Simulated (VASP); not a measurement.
# ZnSe: free-energy difference between two settings

ZnSe, F-43m (no. 216), 8 atoms in the cell. PBE, thermodynamic integration between two settings; PAW potentials Se, Zn (PBE set).

Temperature (K): 750; Time per coupling point (ps): 1; Difference taken: PBE less revPBE.

## Input

01/INCAR.step1:
```
PREC = Normal
ENCUT = 310
EDIFF = 1e-05
LREAL = .FALSE.
ALGO = Fast
NELMIN = 4
NELM = 100
ISYM = 0
ISMEAR = 0
SIGMA = 0.05
LWAVE = .FALSE.
LCHARG = .FALSE.
IBRION = 0
ISIF = 2
TEBEG = 750
POTIM = 3.0
RANDOM_SEED = 181602 0 0
MDALGO = 2
SMASS = 0
VCAIMAGES = 0.211325
NCORE_IN_IMAGE1 = 2
NSW = 333
GGA = PE
```

01/INCAR.step2:
```
PREC = Normal
ENCUT = 310
EDIFF = 1e-05
LREAL = .FALSE.
ALGO = Fast
NELMIN = 4
NELM = 100
ISYM = 0
ISMEAR = 0
SIGMA = 0.05
LWAVE = .FALSE.
LCHARG = .FALSE.
IBRION = 0
ISIF = 2
TEBEG = 750
POTIM = 3.0
RANDOM_SEED = 181602 0 0
MDALGO = 2
SMASS = 0
VCAIMAGES = 0.788675
NCORE_IN_IMAGE1 = 2
NSW = 333
GGA = PE
```

02/INCAR.step1:
```
PREC = Normal
ENCUT = 310
EDIFF = 1e-05
LREAL = .FALSE.
ALGO = Fast
NELMIN = 4
NELM = 100
ISYM = 0
ISMEAR = 0
SIGMA = 0.05
LWAVE = .FALSE.
LCHARG = .FALSE.
IBRION = 0
ISIF = 2
TEBEG = 750
POTIM = 3.0
RANDOM_SEED = 181602 0 0
MDALGO = 2
SMASS = 0
VCAIMAGES = 0.211325
NCORE_IN_IMAGE1 = 2
NSW = 333
GGA = RE
```

02/INCAR.step2:
```
PREC = Normal
ENCUT = 310
EDIFF = 1e-05
LREAL = .FALSE.
ALGO = Fast
NELMIN = 4
NELM = 100
ISYM = 0
ISMEAR = 0
SIGMA = 0.05
LWAVE = .FALSE.
LCHARG = .FALSE.
IBRION = 0
ISIF = 2
TEBEG = 750
POTIM = 3.0
RANDOM_SEED = 181602 0 0
MDALGO = 2
SMASS = 0
VCAIMAGES = 0.788675
NCORE_IN_IMAGE1 = 2
NSW = 333
GGA = RE
```

INCAR.step1:
```
SYSTEM = ZnSe
PREC = Normal
ENCUT = 310
EDIFF = 1E-5
LREAL = .FALSE.
ALGO = Fast
NELMIN = 4
NELM = 100
ISYM = 0
ISMEAR = 0
SIGMA = 0.05
LWAVE = .FALSE.
LCHARG = .FALSE.
IBRION = 0
ISIF = 2
TEBEG = 750
POTIM = 3.0
RANDOM_SEED = 181602 0 0
MDALGO = 2
SMASS = 0
VCAIMAGES = 0.211325
NCORE_IN_IMAGE1 = 2
NSW = 333
```

INCAR.step2, as INCAR.step1 but for:
```
- VCAIMAGES = 0.211325
+ VCAIMAGES = 0.788675
```

01/KPOINTS:
```
k-points
0
Gamma
  2 2 2
```

02/KPOINTS:
```
k-points
0
Gamma
  2 2 2
```

KPOINTS:
```
k-points
0
Gamma
  2 2 2
```

01/POSCAR:
```
ZnSe
1.0
    5.6676000000      0.0000000000      0.0000000000
    0.0000000000      5.6676000000      0.0000000000
    0.0000000000      0.0000000000      5.6676000000
Se Zn
4 4
Direct
    0.2500000000      0.2500000000      0.2500000000
    0.2500000000      0.7500000000      0.7500000000
    0.7500000000      0.2500000000      0.7500000000
    0.7500000000      0.7500000000      0.2500000000
    0.0000000000      0.0000000000      0.0000000000
    0.0000000000      0.5000000000      0.5000000000
    0.5000000000      0.0000000000      0.5000000000
    0.5000000000      0.5000000000      0.0000000000
```

02/POSCAR:
```
ZnSe
1.0
    5.6676000000      0.0000000000      0.0000000000
    0.0000000000      5.6676000000      0.0000000000
    0.0000000000      0.0000000000      5.6676000000
Se Zn
4 4
Direct
    0.2500000000      0.2500000000      0.2500000000
    0.2500000000      0.7500000000      0.7500000000
    0.7500000000      0.2500000000      0.7500000000
    0.7500000000      0.7500000000      0.2500000000
    0.0000000000      0.0000000000      0.0000000000
    0.0000000000      0.5000000000      0.5000000000
    0.5000000000      0.0000000000      0.5000000000
    0.5000000000      0.5000000000      0.0000000000
```

Commands (each step's output is kept before the next begins):
```
cat potpaw_PBE.64/Se/POTCAR potpaw_PBE.64/Zn/POTCAR > POTCAR
cp 01/INCAR.step1 01/INCAR
cp 02/INCAR.step1 02/INCAR
cp INCAR.step1 INCAR
mpirun -np 4 vasp_std > vasp.out
cp 01/INCAR.step2 01/INCAR
cp 02/INCAR.step2 02/INCAR
cp INCAR.step2 INCAR
mpirun -np 4 vasp_std > vasp.out
```

## Result

- Free-energy difference (meV/atom): -288.0
- Standard error (meV/atom): 0.3
- Energy difference of the perfect cell (meV/atom): -288.9
- Thermal part (meV/atom): 0.9

Integrand over the coupling parameter:

| Lambda | Weight | Integrand (meV/atom) | Standard error |
|---|---|---|---|
| 0.2113 | 0.5000 | -287.98 | 0.44 |
| 0.7887 | 0.5000 | -288.11 | 0.39 |

Limits: the two settings differ by a nearly constant energy here, so this case hardly tests the sampling.

VASP 6.6.1 took 914 s on 4 cores (Intel Xeon 6975P-C (Granite Rapids)), a shared host.
